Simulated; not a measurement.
**Na started in the widest void in rocksalt YN, 65 atoms, charge +1**

All numbers come from an electronic-structure code (PAW, plane waves, no spin–orbit coupling) at the single k point (¼, ¼, ¼) without its symmetry partners. The atoms were relaxed with PBEsol in a fixed cell; other functionals are single points on those atoms unless said otherwise. The valence top and gap of the host come from its small cell on a dense mesh, with the band extrema sought between the mesh points, lined up by the mean potential, PBEsol gap 0.07 eV, HSE06 gap 1.05 eV. The charge correction uses an assumed dielectric constant of 20.

Cell: a = 9.713 Å, b = 9.713 Å, c = 9.713 Å, α = 90.00°, β = 90.00°, γ = 90.00°.

Nearest atoms after relaxation, from the placed atom (for vacancies from the middle of the vacant sites): N at 2.18 Å, N at 2.18 Å, N at 2.18 Å, N at 2.18 Å, Y at 2.38 Å, Y at 2.38 Å, Y at 2.38 Å, Y at 2.38 Å.

Chemical potentials μ are those of reference phases of the elements at zero temperature by the same functional (the usual solids, diamond for C, grey Sn, and the molecules H2, N2, O2, F2, Cl2, Br2 and S8).

```
functional  E(defect) − E(host) − Σ nμ + q·E_VBM (eV)  monopole (eV)  alignment (eV)  formation energy at E_F = VBM (eV)  moment (μB)              wall time, shared host
    PBEsol                                       4.26           0.11            0.10                                4.47  0 (no spin)  6.7 s on NVIDIA GB300 (relaxation)
     HSE06                                       3.98           0.11            0.11                                4.20  0 (no spin)                23 s on NVIDIA GB300
```

Task: How does the monopole term follow by hand for this cubic cell?

Result: q²·α·e²/(4πε₀)/(2εL) with the Madelung constant α = 2.837 and e²/4πε₀ = 14.40 eV·Å: 1 × 2.837 × 14.40 / (2 × 20 × 9.713) = 0.11 eV.

All elements are taken at their own reference at once; growth conditions shift these energies, within the limits that competing phases set.

One k point and a cell of this size can leave errors of several tenths of an eV in such numbers.
